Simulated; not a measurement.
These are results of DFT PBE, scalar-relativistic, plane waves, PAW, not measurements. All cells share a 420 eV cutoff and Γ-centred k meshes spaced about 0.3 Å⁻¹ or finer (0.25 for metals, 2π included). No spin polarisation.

A search over trial structures of In2Ge2O3 gave this relaxed cell.

```
In Ge O
1.0
    -4.33501    4.33501    4.33501
     4.33501   -4.33501    4.33501
     4.33501    4.33501   -4.33501
In Ge O
4 4 6
Cartesian
  4.5012 -0.1662 0.1662
  0.1662 4.5012 -0.1662
  4.1688 4.1688 4.1688
  -0.1662 0.1662 4.5012
  1.6204 1.6204 1.6204
  1.6204 -1.6204 2.7146
  2.7146 1.6204 -1.6204
  -1.6204 2.7146 1.6204
  2.1675 0.7092 0.0000
  0.7092 0.0000 2.1675
  0.0000 2.1675 0.7092
  4.3350 2.1675 -0.7092
  2.1675 -0.7092 4.3350
  -0.7092 4.3350 2.1675
```

**Question.** Is it a true minimum?

**Answer.** As far as tested, yes. The phonons at Γ show no imaginary mode. After random moves of the atoms it relaxes back. Other q points weren't tested. The optical modes at Γ run from 41 to 596 cm⁻¹ without the long-range field that lifts LO modes in polar insulators. In is surrounded by 3 O at 2.50 Å; Ge is surrounded by 3 O at 1.94 Å; O is surrounded by 2 Ge at 1.94 Å and 2 In at 2.50 Å.

Wall time of the runs, where recorded: PBE cell relaxation (14 atoms), 66 s on one thread; PBE phonon run, 19 min on 3 threads. They ran on AMD EPYC 9R45 (Zen 5). Each time covers all that its run computed. The hosts were shared, so the times are rough. The program was a development build.
